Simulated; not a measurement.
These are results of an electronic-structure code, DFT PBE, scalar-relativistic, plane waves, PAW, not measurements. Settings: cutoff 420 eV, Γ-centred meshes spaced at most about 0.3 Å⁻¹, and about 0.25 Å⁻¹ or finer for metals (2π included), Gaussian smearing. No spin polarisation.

These are static total energies at zero pressure.

Question: Order these relaxed structures of ZrIn₂Se₃ by energy, lowest first, with the energy over the lowest of them.
A. Space group P4/mmm (No. 123), tetragonal, a = 3.517 Å, c = 11.223 Å. Around Zr lie 8 Se at 2.91 Å, 4 Zr at 3.52 Å and 2 In at 3.81 Å; around In lie 4 Se at 3.07 Å, 4 Se at 3.38 Å, 5 In at 3.52–3.60 Å and 1 Zr at 3.81 Å; Se on a site of symmetry 4/mmm has 8 In at 3.07 Å and 4 Se at 3.52 Å; Se on a site of symmetry 4mm has 4 Zr at 2.91 Å, 1 Se at 3.04 Å, 4 In at 3.38 Å and 4 Se at 3.52 Å.
B. Space group P-4m2 (No. 115), tetragonal, a = 3.917 Å, c = 9.210 Å. Zr has 4 Se at 2.77 Å and 4 In at 3.40 Å; around In lie 4 Se at 2.83 Å, 1 Se at 3.07 Å, 2 Se at 3.40 Å and 2 Zr at 3.40 Å; Se on a site of symmetry 2mm is surrounded by 4 In at 2.83 Å and 1 In at 3.07 Å; around Se on a site of symmetry -4m2 lie 4 Zr at 2.77 Å and 4 In at 3.40 Å.

Answer: A (0 meV/atom), B (205 meV/atom). Counting Se atoms around In and Zr (those within 1.25 times the shortest such distance or 1.15 times the sum of covalent radii, 1.27 where that leaves under three; a plus sign parts nearer from farther groups): A has Zr 8, In 4+4; B has Zr 4, In 5+2. Both come from invented guesses.

Cells relaxed within their symmetry can be saddle points. Some structure types and database cells were kept out of the candidates from the start, so a known form may be missing.
